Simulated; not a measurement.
## C started on a K site in cubic perovskite KTaO3, 40 atoms, charge 0

Method: DFT, PBEsol, PAW, plane waves.

Command:

```sh
dft run in.yaml --threads 7 --pin off --max-ram 13300MiB --runs-dir r --events-out ev --progress --plain
```

The input less its lattice and atoms (starting moments on atoms near the defect: 1 μB in all):

```yaml
crystal:
  symmetry: { detect: false }
kpoints:
  mp_grid: { grid: [1, 1, 1], shift: [0.25, 0.25, 0.25] }
hamiltonian:
  xc: pbesol
magnetization:
  spin_polarized: true
scf:
  occupations: { method: fermi_dirac, width: 0.01 }
relax:
  f_tol: 0.03
  max_steps: 80
  escape_saddle: false
  adjacent_minimum: "off"
output:
  forces: true
  eigenvalues: true
  populations: true
```

Start:

```xyz
40
Lattice="7.9709 0.0000 0.0000 0.0000 7.9709 0.0000 0.0000 0.0000 7.9709" Properties=species:S:1:pos:R:3 pbc="T T T"
K     7.9412    0.0061    0.0182
K     7.9404    7.9685    3.9870
K     0.0043    3.9813    0.0253
K     7.9656    3.9813    4.0054
K     3.9931    7.9455    7.9591
K     3.9787    0.0129    3.9817
K     4.0002    3.9899    7.9435
C     4.0487    3.9796    3.9685
Ta    1.9621    1.9806    1.9871
Ta    1.9917    2.0216    5.9847
Ta    2.0032    5.9691    2.0042
Ta    2.0163    6.0049    5.9738
Ta    5.9756    1.9969    1.9644
Ta    5.9881    1.9633    5.9916
Ta    5.9650    5.9456    1.9932
Ta    5.9649    5.9772    5.9747
O     1.9757    2.0316    7.9661
O     1.9781    1.9849    3.9590
O     2.0148    5.9835    0.0057
O     1.9997    5.9277    3.9824
O     5.9903    1.9788    0.0320
O     5.9426    2.0022    3.9636
O     5.9992    5.9724    0.0034
O     6.0082    5.9717    3.9699
O     0.0070    2.0015    1.9921
O     7.9435    1.9949    5.9928
O     0.0095    6.0031    2.0161
O     0.0459    6.0122    5.9794
O     3.9817    1.9997    1.9691
O     3.9657    2.0194    5.9628
O     3.9869    5.9751    1.9761
O     3.9749    5.9945    5.9837
O     2.0031    7.9649    1.9960
O     1.9600    0.0263    5.9717
O     1.9996    3.9948    1.9968
O     1.9640    3.9842    5.9823
O     5.9685    0.0030    1.9918
O     5.9976    7.9503    5.9860
O     5.9818    3.9953    1.9829
O     5.9733    3.9896    5.9893
```

Steps:

```csv
step,energy less the first (eV),largest force component (eV/Å)
start,0.000,1.196
1,-0.208,0.588
2,-0.497,0.930
3,-0.908,1.333
4,-1.588,1.694
5,-2.008,1.789
6,-2.706,1.425
7,-2.995,0.908
8,-3.106,0.628
9,-3.143,0.466
10,-3.159,0.178
11,-3.163,0.241
12,-3.168,0.157
13,-3.179,0.292
14,-3.215,0.478
15,-3.219,0.669
16,-3.240,0.541
17,-3.259,0.145
18,-3.263,0.129
19,-3.264,0.031
20,-3.265,0.022
```

A structure on the way, about -0.50 eV from the start:

```
K C Ta O
1.0
     7.97088    0.00000    0.00000
     0.00000    7.97088    0.00000
     0.00000    0.00000    7.97088
K C Ta O
7 1 8 24
Direct
  0.00406 0.99384 0.99972
  0.00252 0.99859 0.49789
  0.00258 0.50644 0.99592
  0.00198 0.50380 0.49974
  0.49530 0.00257 0.00702
  0.49900 0.00550 0.49510
  0.49370 0.50003 0.00308
  0.52895 0.45959 0.49006
  0.24568 0.24840 0.25134
  0.25193 0.25243 0.74901
  0.25030 0.74614 0.25150
  0.25095 0.75166 0.74992
  0.74456 0.25036 0.24724
  0.75164 0.25413 0.74894
  0.74874 0.74920 0.25410
  0.74756 0.75260 0.75118
  0.24770 0.24918 0.99855
  0.24386 0.24605 0.49856
  0.25103 0.74893 0.00049
  0.25448 0.74676 0.50040
  0.74871 0.25254 0.00011
  0.74295 0.25832 0.49905
  0.74972 0.75235 0.00245
  0.75368 0.75606 0.50235
  0.99713 0.25119 0.24924
  0.99743 0.25217 0.74782
  0.00046 0.75018 0.25093
  0.00158 0.75175 0.75051
  0.49718 0.24837 0.24444
  0.49991 0.25400 0.74802
  0.50069 0.74861 0.25352
  0.49946 0.75576 0.75408
  0.25034 0.99833 0.25017
  0.25080 0.00128 0.74900
  0.24712 0.49913 0.24753
  0.25024 0.49902 0.74850
  0.74898 0.00218 0.25123
  0.74814 0.00449 0.75022
  0.74688 0.50203 0.25280
  0.75117 0.50466 0.75416
```

End:

```
K C Ta O
1.0
     7.97088    0.00000    0.00000
     0.00000    7.97088    0.00000
     0.00000    0.00000    7.97088
K C Ta O
7 1 8 24
Direct
  0.00513 0.99445 0.99815
  0.00243 0.99772 0.49846
  0.00485 0.50890 0.99918
  0.00808 0.50718 0.49890
  0.49067 0.99475 0.99990
  0.49284 0.99275 0.49880
  0.49184 0.50763 0.99864
  0.60633 0.39960 0.53932
  0.25689 0.25664 0.25439
  0.24403 0.24989 0.75232
  0.24775 0.75311 0.24921
  0.25245 0.74727 0.74521
  0.75432 0.24496 0.22779
  0.74178 0.25653 0.75745
  0.74436 0.74244 0.25184
  0.74946 0.75490 0.74962
  0.23069 0.25205 0.00039
  0.25615 0.24836 0.49936
  0.24894 0.75080 0.99938
  0.24577 0.75433 0.49911
  0.76224 0.23878 0.99461
  0.71311 0.29467 0.48963
  0.74778 0.76963 0.00039
  0.75130 0.74411 0.49922
  0.99284 0.25268 0.26357
  0.99019 0.25521 0.73127
  0.99762 0.75283 0.24898
  0.99790 0.75469 0.74910
  0.49979 0.24950 0.23147
  0.49212 0.23968 0.77354
  0.49870 0.75426 0.24761
  0.49888 0.75632 0.75123
  0.24811 0.00228 0.24886
  0.24302 0.00153 0.74947
  0.24517 0.50121 0.24764
  0.24516 0.50086 0.75143
  0.74689 0.00799 0.26448
  0.74545 0.00940 0.73091
  0.75127 0.50118 0.23151
  0.75679 0.50753 0.77352
```

The calculation finished and met its thresholds.

Time: 2.3 min of wall time on 7 threads of a Neoverse-V2 processor, on a host shared with other runs; peak host memory 1.5 GiB.

(1) How much energy did the relaxation gain, and which atom moved most?

The moment started at 1 μB and ended at 1.0 μB; no other spin state is shown. The one k point has no symmetry partners, which can distort the end along one axis.

## Answers

(1) 3.26 eV in 20 steps, from a start with small random displacements (the gain also holds any tilting of the ideal host); atom 8 (C) moved 1.16 Å, the median atom 0.09 Å (drift of the whole cell removed).
